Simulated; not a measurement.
Method: DFT PBE, scalar-relativistic, plane waves, PAW. Cutoff 420 eV, Γ-centred meshes of about 0.25 Å⁻¹ or finer for metals and 0.3 Å⁻¹ for insulators (2π included), Gaussian smearing. No spin polarisation.

This relaxed MgZn3Se3S cell comes from a structure search over trial cells.

```
Mg Zn Se S
1.0
     4.04921    0.00000    0.00000
    -2.02460    3.50672    0.00000
     0.00000    0.00000   13.23592
Mg Zn Se S
1 3 3 1
Direct
  0.00000 0.00000 0.24052
  0.00000 0.00000 0.75240
  0.66667 0.33333 0.00427
  0.66667 0.33333 0.50171
  0.66667 0.33333 0.68982
  0.00000 0.00000 0.94068
  0.00000 0.00000 0.43798
  0.66667 0.33333 0.18262
```

Task: Is this structure dynamically stable?

Result: As far as tested, yes. The phonons on a 2×2×1 q mesh of the computed 8-atom cell show no imaginary mode. After random moves of the atoms it relaxes back. The optical modes at Γ run from 40 to 331 cm⁻¹ without the long-range field that lifts LO modes in polar insulators. Around Mg lie 3 S at 2.46 Å and 1 Se at 2.61 Å; Zn on its first site is surrounded by 4 Se at 2.48–2.49 Å; around Se on its first site lie 4 Zn at 2.48–2.49 Å; S has 1 Zn at 2.36 Å and 3 Mg at 2.46 Å; 4 more sites not described.

Wall times, where recorded: PBE cell relaxation (8 atoms), 2.6 min on one thread; PBE phonon run, 35 min on 3 threads. They ran on Intel Xeon at 2.7 GHz. The times give a sense of scale, and aren't a controlled comparison. The hosts were shared with other jobs. The program was a development build.
